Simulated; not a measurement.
AlIn3Sb4, ordered on the zincblende lattice (P-4m2) with 8 atoms a cell, relaxed with r2SCAN. Space group P-4m2 (No. 115), tetragonal; a = 4.567 Å, c = 12.906 Å in the conventional setting, 33.65 Å³ an atom. Al is surrounded by 4 Sb at 2.71 Å; Sb is surrounded by 2 Al at 2.71 Å and 2 In at 2.83 Å; In is surrounded by 4 Sb at 2.82–2.83 Å; Sb is surrounded by 4 In at 2.82 Å; In is surrounded by 4 Sb at 2.82 Å.

```
CELL_PARAMETERS angstrom
4.56735 0.00000 0.00000
0.00000 4.56735 0.00000
0.00000 0.00000 12.90587
ATOMIC_POSITIONS crystal
Al 0.00000 0.00000 0.00000
Sb 0.00000 0.50000 0.11292
In 0.50000 0.50000 0.24268
Sb 0.50000 0.00000 0.37128
In 0.00000 0.00000 0.50000
Sb 0.00000 0.50000 0.62872
In 0.50000 0.50000 0.75732
Sb 0.50000 0.00000 0.88708
```

3 runs of a PAW code on this cell differ in the functional (and in the settings that go with it). Levels are in eV from each run's valence top; v1 is the last filled band, c1 the first empty one.

Run A, mean stress -0.1 GPa (compression positive):

| point | v4 | v3 | v2 | v1 | c1 | c2 |
| --- | --- | --- | --- | --- | --- | --- |
| Γ | -1.36 | -0.07 | 0.00 | 0.00 | 0.71 | 1.73 |
| X | -1.00 | -1.00 | -0.92 | -0.90 | 1.16 | 1.28 |
| M | -2.42 | -2.36 | -2.36 | -2.29 | 1.66 | 1.86 |
| Z | -0.67 | -0.67 | -0.46 | -0.46 | 1.57 | 1.72 |
| R | -1.58 | -0.98 | -0.92 | -0.92 | 2.00 | 2.13 |
| A | -2.67 | -2.60 | -2.58 | -2.58 | 2.47 | 2.69 |

Run B, mean stress +1.4 GPa (compression positive):

| point | v4 | v3 | v2 | v1 | c1 | c2 |
| --- | --- | --- | --- | --- | --- | --- |
| Γ | -1.26 | -0.10 | 0.00 | 0.00 | 0.02 | 1.21 |
| X | -0.94 | -0.92 | -0.84 | -0.83 | 0.57 | 0.69 |
| M | -2.23 | -2.17 | -2.17 | -2.11 | 1.13 | 1.35 |
| Z | -0.63 | -0.63 | -0.44 | -0.44 | 1.03 | 1.20 |
| R | -1.44 | -0.91 | -0.84 | -0.84 | 1.40 | 1.51 |
| A | -2.46 | -2.41 | -2.39 | -2.39 | 1.87 | 2.13 |

Run C, mean stress 0.0 GPa (compression positive):

| point | v4 | v3 | v2 | v1 | c1 | c2 |
| --- | --- | --- | --- | --- | --- | --- |
| Γ | -1.31 | -0.09 | 0.00 | 0.00 | 0.46 | 1.43 |
| X | -0.98 | -0.96 | -0.88 | -0.86 | 0.87 | 1.01 |
| M | -2.32 | -2.26 | -2.26 | -2.20 | 1.35 | 1.59 |
| Z | -0.65 | -0.65 | -0.45 | -0.45 | 1.26 | 1.43 |
| R | -1.52 | -0.95 | -0.88 | -0.88 | 1.71 | 1.81 |
| A | -2.56 | -2.50 | -2.48 | -2.48 | 2.12 | 2.37 |

Problem. Match the runs to PBE, r2SCAN, HSE06.

Solution. A is HSE06, B is PBE, C is r2SCAN. In order of the gap: PBE 0.02, r2SCAN 0.46, HSE06 0.71 eV.

Note: simulated data, non-magnetic, for a generated structure that need not be the stable one.

No spin-orbit coupling is included; it can move band edges with weight on the heavy atoms by tenths of an eV.

The program warns that its thresholds are loose for a hybrid's stress.

Gaps or overlaps of about a tenth of an eV are at the limit of these meshes: between the points read a gap can be smaller or closed.

The meshes of the hybrids are coarse, so their gaps aren't converged to the digits shown.

Wall-clock times with 8 atoms in the input: r2SCAN single point, 7.5 s; PBE band structure, 9.8 s; PBE relaxation, 14 s; r2SCAN relaxation, 41 s; HSE06 single point, 1.8 min. They ran on 4 threads of Intel Xeon 6975P-C (Granite Rapids). Launch command: `dft run input.yaml --threads 4 --pin off --max-ram 6451MiB --backend cpu --events-out ev --progress --plain --runs-dir out`. This isn't a like-for-like benchmark. The hosts were shared with other jobs. The program was a development build.
